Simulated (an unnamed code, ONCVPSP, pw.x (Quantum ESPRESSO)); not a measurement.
## From atom to crystal: ONCV potential for Co (Z = 27)

- Element: Co
- Generator: ONCVPSP 4.0.1.1 (patched build)
- Type: optimised norm-conserving Vanderbilt (ONCV)
- Functional: PBEsol
- Relativity: scalar-relativistic
- Frozen core: [Ne]
- Valence charge: 17
- Reference configuration: 3s2 3p6 3d7 (charge +2)
- Partial waves: 3s: rc 1.25 bohr, ncon 3, nbas 6, qcut 10.1 1/bohr, 2 projectors, debl 2.2 Ha; 3p: rc 0.90 bohr, ncon 3, nbas 7, qcut 9.6 1/bohr, 3 projectors, debl 1.9 Ha; 3d: rc 1.50 bohr, ncon 4, nbas 8, qcut 10.7 1/bohr, 2 projectors, debl 3.3 Ha
- Local potential: polynomial inside 0.60 bohr (lpopt 5, dvloc0 6 Ha)
- Core correction: Teter function, fcfact 2, rcfact 1.2

In the s channel the program set the typed energies aside and used -4.453, 0.250 Ha. In the p channel the program set the typed energies aside and used -3.108, 0.250, 2.150 Ha.

Crystal test: fcc Co in pw.x 7.5, no spin, 16³ k-points, Fermi–Dirac smearing 0.01 Ry, cutoffs 120/480 Ry. The reference is all-electron LAPW (unnamed code) with the same functional, mesh and smearing; V0 and B0 come from Birch–Murnaghan fits to the pressures at five volumes. Errors are pseudo minus all-electron; Δ is the rms difference of the E(V) curves that follow from these fits, minima aligned, over ±6 % about the mean V0. Mesh and smearing are coarse, so the numbers serve the comparison and aren't converged zero-temperature values; the lattice is a test structure that the element need not adopt. Spin polarisation and strong correlation are left out, which matters for this element.

All-electron: a0 = 3.412 Å (V0 = 9.93 Å³/atom), B0 = 282.2 GPa.

Task: How far does the potential miss the all-electron equation of state?

Result: mean pressure error (GPa): -0.44; a0 (Å): 3.410; a0 error (%): -0.05; B0 error (%): +1.1; Δ (meV/atom): 1.0.

```json
{"V (Å³/atom)": "9.445", "P all-electron (GPa)": "15.85", "P pseudo (GPa)": "15.44"}
{"V (Å³/atom)": "9.693", "P all-electron (GPa)": "7.14", "P pseudo (GPa)": "6.74"}
{"V (Å³/atom)": "9.942", "P all-electron (GPa)": "-0.40", "P pseudo (GPa)": "-0.83"}
{"V (Å³/atom)": "10.191", "P all-electron (GPa)": "-6.93", "P pseudo (GPa)": "-7.43"}
{"V (Å³/atom)": "10.439", "P all-electron (GPa)": "-12.57", "P pseudo (GPa)": "-13.04"}
```

Task: At the middle volume, how do free energy and pressure move when the wave cutoff is lowered (ecutrho kept at four times it)?

Result:

```csv
cutoff (Ry),shift of F (meV/atom),shift of P (GPa)
54,+20977.6,-1209.55
72,+2715.5,-280.76
96,+48.5,-10.58
```

Input at the middle volume:

```
&control
  calculation='scf', prefix='x', pseudo_dir='./', outdir='./tmp', tstress=.true., disk_io='low'
/
&system
  ibrav=0, nat=1, ntyp=1, ecutwfc=120, ecutrho=480, nbnd=17,
  occupations='smearing', smearing='fd', degauss=0.01
/
&electrons
  conv_thr=1e-09, mixing_beta=0.4, electron_maxstep=70
/
ATOMIC_SPECIES
Co 1.0 Co.UPF
CELL_PARAMETERS angstrom
  0.00000000 1.70666358 1.70666358
  1.70666358 0.00000000 1.70666358
  1.70666358 1.70666358 0.00000000
ATOMIC_POSITIONS crystal
Co 0.0000 0.0000 0.0000
K_POINTS automatic
16 16 16 0 0 0
```

```bash
pw.x < Co.scf.in > Co.scf.out
```

Lines of the output:

```
Message from routine setup:
     using ibrav=0 with symmetry is DISCOURAGED, use correct ibrav instead
     lattice parameter (alat)  =       4.5610  a.u.
     unit-cell volume          =      67.0919 (a.u.)^3
     number of electrons       =        17.00
     number of Kohn-Sham states=           17
     kinetic-energy cutoff     =     120.0000  Ry
     charge density cutoff     =     480.0000  Ry
     scf convergence threshold =      1.0E-09
     Exchange-correlation= PBESOL
     number of k points=   145  Fermi-Dirac smearing, width (Ry)=  0.0100
     iteration #  1     ecut=   120.00 Ry     beta= 0.40
     total energy              =    -283.42819802 Ry
     estimated scf accuracy    <      17.10798838 Ry
     iteration #  2     ecut=   120.00 Ry     beta= 0.40
     total energy              =    -287.34380223 Ry
     estimated scf accuracy    <       0.94242991 Ry
     iteration #  3     ecut=   120.00 Ry     beta= 0.40
     total energy              =    -287.55251312 Ry
     estimated scf accuracy    <       0.03029267 Ry
     iteration #  4     ecut=   120.00 Ry     beta= 0.40
     total energy              =    -287.56164419 Ry
     estimated scf accuracy    <       0.01677984 Ry
     iteration #  5     ecut=   120.00 Ry     beta= 0.40
     total energy              =    -287.56434952 Ry
     estimated scf accuracy    <       0.00002975 Ry
     iteration #  6     ecut=   120.00 Ry     beta= 0.40
     total energy              =    -287.56437262 Ry
     estimated scf accuracy    <       0.00000831 Ry
     iteration #  7     ecut=   120.00 Ry     beta= 0.40
     total energy              =    -287.56437227 Ry
     estimated scf accuracy    <       0.00000184 Ry
     iteration #  8     ecut=   120.00 Ry     beta= 0.40
     total energy              =    -287.56437252 Ry
     estimated scf accuracy    <       0.00000006 Ry
     iteration #  9     ecut=   120.00 Ry     beta= 0.40
     total energy              =    -287.56437251 Ry
     estimated scf accuracy    <       0.00000001 Ry
     iteration # 10     ecut=   120.00 Ry     beta= 0.40
     the Fermi energy is    20.8536 ev
!    total energy              =    -287.56437251 Ry
     estimated scf accuracy    <          8.6E-11 Ry
     smearing contrib. (-TS)   =      -0.00954952 Ry
     The total energy is F=E-TS. E is the sum of the following terms:
     one-electron contribution =    -124.94759763 Ry
     hartree contribution      =      74.11830953 Ry
     xc contribution           =     -31.30335449 Ry
     ewald contribution        =    -205.42218041 Ry
     convergence has been achieved in  10 iterations
          total   stress  (Ry/bohr**3)                   (kbar)     P=       -8.33
```

The run at the middle volume (145 k-points, 10 iterations) took about 59 s on one core of a shared host (Neoverse-N1, 64 threads, 124 GiB, load 55).
